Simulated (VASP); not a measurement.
# Settings for Ag: charges projected on sites

Ag, Fm-3m (no. 225), 1 atom in the cell. R2SCAN, site projections; PAW potentials Ag (PBE set). VASP 6.6.1.

Wanted: projected electrons within 0.01 e.

Projected electrons: the deviation is the largest of any single atom's charge.

POSCAR:
```
Ag
1.0
    0.0000000000      2.0427500000      2.0427500000
    2.0427500000      0.0000000000      2.0427500000
    2.0427500000      2.0427500000      0.0000000000
Ag
1
Direct
    0.0000000000      0.0000000000      0.0000000000
```

The series start from Cutoff ENCUT (eV): 500; k mesh: 8 × 8 × 8; PREC: Accurate. Each series keeps the choices made before it, and each single choice may use up half of a tolerance. Times cover all steps of a run.

## Cutoff ENCUT (eV)

| Cutoff ENCUT (eV) | Projected electrons, largest deviation (e) | Time (s) |
|---|---|---|
| 250 | 0.004 | 13 |
| 300 | 0.010 | 12 |
| 350 | 0.003 | 16 |
| 400 | 0.001 | 19 |
| 500 | 0.001 | 21 |
| 600 | 0.001 | 20 |
| 750 (reference) | 0.000 | 37 |

## k mesh

| k mesh | Projected electrons, largest deviation (e) | Time (s) |
|---|---|---|
| 4 × 4 × 4 | 0.003 | 11 |
| 5 × 5 × 5 | 0.003 | 11 |
| 6 × 6 × 6 | 0.002 | 14 |
| 8 × 8 × 8 | 0.004 | 16 |
| 10 × 10 × 10 | 0.003 | 22 |
| 13 × 13 × 13 (reference) | 0.000 | 30 |

## PREC

| PREC | Projected electrons, largest deviation (e) | Time (s) |
|---|---|---|
| Accurate | 0.000 | 11 |
| Normal | 0.001 | 9.1 |
| Single | 0.001 | 10 |

## Question

The rows run from the loosest to the tightest (no order: PREC). For each series: choose the loosest value from which every tighter one stays within half of the tolerance; where there is no order, keep the first row unless others stay within half of the tolerance and take at least 30 % less time, and then take the fastest.

## Answer

- Cutoff ENCUT (eV): 350
- k mesh: 4 × 4 × 4
- PREC: Accurate

## All choices together

| Input | Projected electrons, largest deviation (e) | Time (s) |
|---|---|---|
| program defaults, k points 0.5 per Å apart (naive) | 0.004 | 2.8 |
| chosen settings | 0.007 | 11 |
| reference settings throughout | 0.000 | 84 |

The tolerance is met.

## The input

INCAR.step1:
```
PREC     = Accurate       # precision mode
ENCUT    = 350            # plane-wave cutoff, eV
EDIFF    = 1E-6           # SCF threshold, eV
ISMEAR   = 0              # smearing method
SIGMA    = 0.05           # smearing width, eV
LASPH    = T              # aspherical terms in the spheres
LREAL    = F              # projectors in reciprocal space
ALGO     = Normal         # electronic algorithm
NELM     = 120            # most SCF steps
LWAVE    = T              # write WAVECAR
LCHARG   = F              # write CHGCAR
NBANDS   = 12             # bands
KPAR     = 2            
METAGGA  = R2SCAN         # meta-GGA
LMIXTAU  = T            
LMAXMIX  = 4              # l up to which the mixer works
```

INCAR.step2, as INCAR.step1 but for:
```
- ALGO = Normal
- NELM = 120
- LWAVE = T
+ ALGO = None
+ NELM = 1
+ ISTART = 1
+ LWAVE = F
+ LORBIT = 11
```

INCAR.step3, as INCAR.step2 but for:
```
- LORBIT = 11
+ LORBIT = 1
+ RWIGS = 1.450
```

KPOINTS:
```
Automatic mesh
0
Gamma
  4 4 4
  0 0 0
```

Commands (each step's output is kept before the next begins):
```
cat potpaw_PBE.64/Ag/POTCAR > POTCAR
cp INCAR.step1 INCAR
mpirun -np 2 vasp_std > vasp.out
cp INCAR.step2 INCAR
mpirun -np 2 vasp_std > vasp.out
cp INCAR.step3 INCAR
mpirun -np 2 vasp_std > vasp.out
```

The naive input happens to agree within the tolerance here, in 2.8 s.

Limits: no moments are computed without spin; projected charges hang on the spheres or projectors and don't add up to the electrons in the cell.

The chosen input took VASP 6.6.1 11 s on 2 cores (Intel Xeon Platinum 8259CL @ 2.50GHz (Skylake/Cascade Lake)), a shared host.
